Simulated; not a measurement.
# Ca2Nb2O7: Quadrupolar parameters

The cell is a structure deposited in the COD, ions relaxed with PBE at fixed cell.

Space group Fd-3m:1 (No. 227); a = 10.3400 Å.

| site | Wyckoff | site symmetry | x | y | z |
| --- | --- | --- | --- | --- | --- |
| Ca | 16c | .-3m | 0.6250 | 0.6250 | 0.1250 |
| Nb | 16d | .-3m | 0.1250 | 0.1250 | 0.6250 |
| O9 | 8a | -43m | 0.5000 | 0.5000 | 0.0000 |
| O11 | 48f | 2.mm | 0.1949 | 0.5000 | 0.0000 |

One atom of each set is listed; the run and its k-mesh use a cell of 22 atoms with edges of 7.31, 7.31, 7.31 Å.

Level of theory: DFT, r2SCAN, plane waves and PAW, scalar-relativistic, 500 eV cutoff, Γ-centred 4×4×4 k-points, Fermi–Dirac smearing 0.02 eV.

V_zz is the principal component of the electric field gradient with the largest magnitude, η = (V_xx − V_yy)/V_zz and C_Q = eQV_zz/h. ν_Q = 3|C_Q|/[2I(2I − 1)].

⁴³Ca: I = 7/2, Q = -40.80 mb; ⁹³Nb: I = 9/2, Q = -320.0 mb; O-17: I = 5/2, Q = -25.58 mb. Quadrupole moments are those of Pyykkö's year-2017 table.

```json
{"site": "Ca", "atoms": "4", "first shell": "8 O at 2.24–2.61 Å", "C_Q (MHz)": "9.15", "η": "0.00", "ν_Q (MHz)": "0.654"}
{"site": "Nb", "atoms": "4", "first shell": "6 O at 1.97 Å", "C_Q (MHz)": "-35.0", "η": "0.00", "ν_Q (MHz)": "1.46"}
{"site": "O9", "atoms": "2", "first shell": "4 Ca at 2.24 Å", "C_Q (MHz)": "0", "η": "–", "ν_Q (MHz)": "0"}
{"site": "O11", "atoms": "12", "first shell": "2 Nb at 1.97 Å, angle 137°; also 2 Ca at 2.61 Å", "C_Q (MHz)": "0.244", "η": "0.22", "ν_Q (MHz)": "0.037"}
```

An axis of threefold or higher order runs through Ca and Nb, so V_zz lies along it and η is zero. O9 sits on a cubic site, where every gradient vanishes. At O11 V_zz stands upright on the plane of its two bonds (within 1°).

Without spin–orbit coupling (the program notes it for Nb) the gradients can shift by some per cent, and by up to a factor of two, as the program warns.

The run took 56 s of wall time (57 s of CPU time) and 1.3 GiB at its peak, on 1 thread of Arm Neoverse V2 (aarch64; 8 cores open to the job, memory cap 2.5 GiB, no GPU), a shared host with a load of 0.7 a core.
